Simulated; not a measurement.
## LaN in the WC-type structure

The computed numbers are results of PBEsol, scalar-relativistic (no spin polarisation) in a plane-wave PAW code at 420 eV, 10×10×10 k-mesh, Gaussian smearing of 0.05 eV; PAW files: the program's generated set soft_2.

```cif
data_structure
_symmetry_space_group_name_H-M 'P 1'
_symmetry_Int_Tables_number 1
_cell_length_a 3.5179
_cell_length_b 3.5179
_cell_length_c 3.2047
_cell_angle_alpha 90.000
_cell_angle_beta 90.000
_cell_angle_gamma 120.000
_cell_volume 34.35
loop_
_atom_site_label
_atom_site_type_symbol
_atom_site_fract_x
_atom_site_fract_y
_atom_site_fract_z
_atom_site_occupancy
La1 La 0.00000 0.00000 0.00000 1
N1 N 0.66667 0.33333 0.50000 1
```

The start was a prototype's sites filled with these elements. The Crystallography Open Database lists the compound in space group Fm-3m (rock salt), so this is a trial structure.

Problem. Which orbitals carry the states at the Fermi level, and how many states are there?

Solution. Within 0.1 eV of it: N 2p 53 %, La 5d 37 % (shares among the projected shells). The density of states at the Fermi level is about 0.19 states/eV per cell, averaged over 0.3 eV.

Density of states (tetrahedra, averaged over 0.3 eV; states/eV per cell of 2 atoms; energy in eV from the Fermi level; projections on Löwdin-orthogonalised atomic orbitals, summed over sites):

```csv
E,total,La 4f,N 2p,La 5d,La 5p,La 6s
-4.30,0.0,0.0,0.0,0.0,0.0,0.0
-4.00,0.1,0.0,0.1,0.1,0.0,0.0
-3.70,0.2,0.0,0.1,0.1,0.0,0.0
-3.40,0.5,0.0,0.2,0.2,0.0,0.0
-3.10,1.3,0.0,0.7,0.5,0.0,0.0
-2.80,2.3,0.1,1.3,0.7,0.1,0.1
-2.50,2.2,0.1,1.2,0.6,0.1,0.1
-2.20,1.8,0.1,1.1,0.5,0.1,0.1
-1.90,1.8,0.1,1.2,0.5,0.1,0.0
-1.60,2.6,0.2,1.8,0.6,0.1,0.0
-1.30,2.5,0.2,1.7,0.4,0.1,0.0
-1.00,3.0,0.2,2.2,0.4,0.1,0.0
-0.70,1.0,0.1,0.8,0.1,0.1,0.0
-0.40,0.4,0.0,0.3,0.0,0.0,0.0
-0.10,0.2,0.0,0.1,0.0,0.0,0.0
0.20,0.2,0.0,0.0,0.2,0.0,0.0
0.50,0.5,0.0,0.0,0.4,0.0,0.0
0.80,0.6,0.0,0.0,0.5,0.0,0.0
1.10,0.6,0.1,0.0,0.5,0.0,0.0
1.40,0.7,0.1,0.0,0.5,0.0,0.0
1.70,1.4,0.3,0.1,0.8,0.0,0.1
2.00,1.0,0.3,0.1,0.5,0.0,0.1
2.30,2.0,1.1,0.2,0.6,0.0,0.1
2.60,2.2,1.4,0.1,0.6,0.0,0.0
2.90,6.5,5.5,0.1,0.7,0.0,0.0
3.20,9.4,8.3,0.2,0.8,0.0,0.0
3.50,10.5,9.7,0.1,0.6,0.0,0.0
3.80,11.1,10.4,0.2,0.4,0.0,0.0
4.10,6.2,5.0,0.3,0.8,0.0,0.0
4.40,0.5,0.3,0.0,0.2,0.0,0.0
4.70,0.4,0.1,0.0,0.2,0.0,0.0
5.00,0.9,0.3,0.1,0.4,0.0,0.0
```

Formal charges La³⁺, N³⁻ balance and leave closed shells on every ion, yet the run finds no gap: the anions' valence bands overlap the cations' empty bands by 0.3 eV on the mesh. Semilocal functionals make gaps too small, by up to about 1 eV in such compounds, so the real crystal may have a narrow gap or be a semimetal.

For elements this heavy, spin–orbit coupling would shift levels and gaps; it isn't included here.

Time and hardware: the PBEsol single point behind this (2 atoms in its input) took 7.7 s of wall time on 4 threads (processor not recorded). The program was a development build.
